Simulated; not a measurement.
The calculation used an electronic-structure code, DFT PBE, scalar-relativistic, plane waves, PAW. Settings: cutoff 420 eV, Γ-centred meshes spaced at most about 0.3 Å⁻¹, and about 0.25 Å⁻¹ or finer for metals (2π included), Gaussian smearing. No spin polarisation.

These are static total energies at zero pressure.

Question: Order these relaxed structures of GeBr5 by energy, lowest first, with the energy over the lowest of them.
A.

Space group R-3m:H (No. 166). a = 6.161 Å, b = 6.161 Å, c = 27.497 Å, α = 90.00°, β = 90.00°, γ = 120.00°
```tsv
atom	site	symmetry	x	y	z
Ge	3a	-3m	0.0000	0.0000	0.0000
Br	6c	3m	0.3333	0.6667	0.2089
Br	9e	.2/m	0.5000	0.0000	0.0000
```

B.

Space group P6/mmm (No. 191). a = 5.545 Å, b = 5.545 Å, c = 9.111 Å, α = 90.00°, β = 90.00°, γ = 120.00°
```tsv
atom	site	symmetry	x	y	z
Ge	1a	6/mmm	0.0000	0.0000	0.0000
Br	3g	mmm	0.0000	0.5000	0.5000
Br	2c	-6m2	0.3333	0.6667	0.0000
```

C.

Space group P4/mmm (No. 123). a = 8.127 Å, b = 8.127 Å, c = 3.517 Å, α = 90.00°, β = 90.00°, γ = 90.00°
```json
{"atom": "Ge", "site": "1d", "symmetry": "4/mmm", "x": "0.5000", "y": "0.5000", "z": "0.5000"}
{"atom": "Br", "site": "4m", "symmetry": "m2m.", "x": "0.0000", "y": "0.3505", "z": "0.5000"}
{"atom": "Br", "site": "1b", "symmetry": "4/mmm", "x": "0.0000", "y": "0.0000", "z": "0.5000"}
```

Answer: B (0 meV/atom), A (22 meV/atom), C (208 meV/atom). Counting Br atoms around Ge (those within 1.25 times the shortest such distance or 1.15 times the sum of covalent radii; the shortest distance is added where it exceeds 1.18 times the sum of covalent radii): B has Ge 6 from 3.2 Å; A has Ge 6 from 3.1 Å; C has Ge 8 from 4.2 Å. A holds Br–Br pairs (shortest 2.32 Å); C holds Br–Br pairs (shortest 2.43 Å) (bonds between like non-metal atoms; other contacts aren't counted). All come from invented guesses. The lowest form computed isn't among them: it has space group P-62m (No. 189), 42.6 Å³/atom and lies 228 meV/atom below the best shown. Even the lowest of the cells shown lies +0.20 eV/atom against the elements.

The k mesh leaves some 4 meV/atom of noise in the energy of each metallic cell. Weakly bound directions are ill-defined at this level, which has no dispersion term (P6/mmm, R-3m, P4/mmm), and this can change margins and order among such cells. In P6/mmm, R-3m, P4/mmm an odd number of electrons in the primitive cell allows no gap without spin; a larger cell or a magnetic state could open one. Cells relaxed within their symmetry can be saddle points. Some types were kept out of the candidates beforehand, so the set may lack a known form.
